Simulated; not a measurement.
Method: DFT PBE, scalar-relativistic, plane waves, PAW. All cells share a 420 eV cutoff and Γ-centred k meshes spaced at most about 0.3 Å⁻¹ (about 0.25 or finer for metals, 2π included). No spin polarisation.

Temperature and zero-point effects are left out.

Task: Order these relaxed structures of Li2TaO2 by energy, lowest first, with the energy over the lowest of them.
A.

```
Li Ta O
1.0
     4.08840    0.00000    0.00000
     0.00000    4.08840    0.00000
     0.00000    0.00000    3.77731
Li Ta O
2 1 2
Direct
  0.50000 0.00000 0.00000
  0.00000 0.50000 0.00000
  0.50000 0.50000 0.50000
  0.50000 0.00000 0.50000
  0.00000 0.50000 0.50000
```

B.

```
Li Ta O
1.0
    -1.47166    1.47166    5.01177
     1.47166   -1.47166    5.01177
     1.47166    1.47166   -5.01177
Li Ta O
2 1 2
Cartesian
  0.0000 1.4717 2.5059
  1.4717 0.0000 2.5059
  0.0000 0.0000 0.0000
  0.0000 0.0000 3.8034
  0.0000 0.0000 6.2202
```

C.

```
Li Ta O
1.0
     3.91929    0.00000    0.00000
    -1.95964    3.39420    0.00000
     0.00000    0.00000    3.66050
Li Ta O
2 1 2
Direct
  0.33333 0.66667 0.50000
  0.66667 0.33333 0.50000
  0.00000 0.00000 0.00000
  0.33333 0.66667 0.00000
  0.66667 0.33333 0.00000
```

D.

```
Li Ta O
1.0
    -1.78068    1.78068    3.50193
     1.78068   -1.78068    3.50193
     1.78068    1.78068   -3.50193
Li Ta O
2 1 2
Direct
  0.34173 0.34173 0.00000
  0.65827 0.65827 0.00000
  0.00000 0.00000 0.00000
  0.75000 0.25000 0.50000
  0.25000 0.75000 0.50000
```

Result: A (0 meV/atom), C (387 meV/atom), B (421 meV/atom), D (725 meV/atom). Forms: A P4/mmm; C P6/mmm; B I4/mmm; D I4/mmm. Counting O atoms around Li and Ta (those within 1.25 times the shortest such distance or 1.15 times the sum of covalent radii): A has Li 2, Ta 4; C has Li 2, Ta 6; B has Li 4, Ta 8; D has Li 4, Ta 8. All come from invented guesses. The lowest form computed isn't among them: it has space group P-3m1 (No. 164), 11.7 Å³/atom and lies 120 meV/atom below the best shown.

These runs have no spin–orbit coupling, which can matter for Ta. In P4/mmm, P6/mmm, I4/mmm at 8.7 Å³/atom, I4/mmm at 8.9 Å³/atom an odd number of electrons in the primitive cell allows no gap without spin; a larger cell or a magnetic state could open one. A magnetic state wasn't ruled out in cells without spin, among them P4/mmm, P6/mmm, I4/mmm at 8.7 Å³/atom, I4/mmm at 8.9 Å³/atom. Cells relaxed within their symmetry can be saddle points. Some types were kept out of the candidates beforehand, so the set may lack a known form.
